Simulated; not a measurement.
# Bi started on an O site in spinel ZnAl2O4, 56 atoms, charge 0 (first site at 0.486, 0.486, 0.264 in fractions of the cell)

All numbers come from an electronic-structure code (PAW, plane waves, no spin–orbit coupling) at the single k point (¼, ¼, ¼) without its symmetry partners. The atoms were relaxed with PBEsol in a fixed cell; other functionals are single points on those atoms unless said otherwise. The valence top and gap of the host come from the perfect supercell at Γ, which can miss a band edge that doesn't fold there, HSE06 (atoms relaxed with HSE06) gap 5.97 eV.

Cell: a = 8.091 Å, b = 8.091 Å, c = 8.091 Å, α = 90.00°, β = 90.00°, γ = 90.00°.

Nearest atoms after relaxation, from the placed atom (for vacancies from the middle of the vacant sites): Zn at 2.42 Å, Al at 2.52 Å, Al at 2.55 Å, Al at 2.55 Å, O at 2.79 Å, O at 2.79 Å, O at 2.84 Å, O at 2.98 Å.

Chemical potentials μ are those of reference phases of the elements at zero temperature by the same functional (the usual solids, diamond for C, grey Sn, and the molecules H2, N2, O2, F2, Cl2, Br2 and S8).

| functional | E(defect) − E(host) − Σ nμ + q·E_VBM (eV) | monopole (eV) | alignment (eV) | formation energy at E_F = VBM (eV) | moment (μB) | wall time, shared host |
| --- | --- | --- | --- | --- | --- | --- |
| HSE06 (atoms relaxed with HSE06) | 14.14 | 0.00 | 0.00 | 14.14 | 1.0 | 24 s on NVIDIA GB200 (relaxation) |

HSE06 (atoms relaxed with HSE06) one-electron levels near the gap (the ten most localised at most), from the host's valence top:

```tsv
level (eV)	spin	filling	atoms sharing it	element of the atom with most weight
0.06	up	1.00	20.9	spread
0.08	down	1.00	21.8	spread
0.14	up	1.00	24.4	spread
0.27	up	1.00	25.5	spread
3.70	up	1.00	6.7	Bi
3.95	down	1.00	6.8	Bi
4.00	up	1.00	4.9	Bi
4.19	up	1.00	5.1	Bi
4.38	down	1.00	5.2	Bi
5.78	down	0.00	5.2	Bi
```

PBEsol tends to spread a hole over several anions where a hybrid would trap it on one, and single points on PBEsol atoms lack that distortion.

All elements are taken at their own reference at once; growth conditions shift these energies, within the limits that competing phases set.

One k point and a cell of this size can leave errors of several tenths of an eV in such numbers.
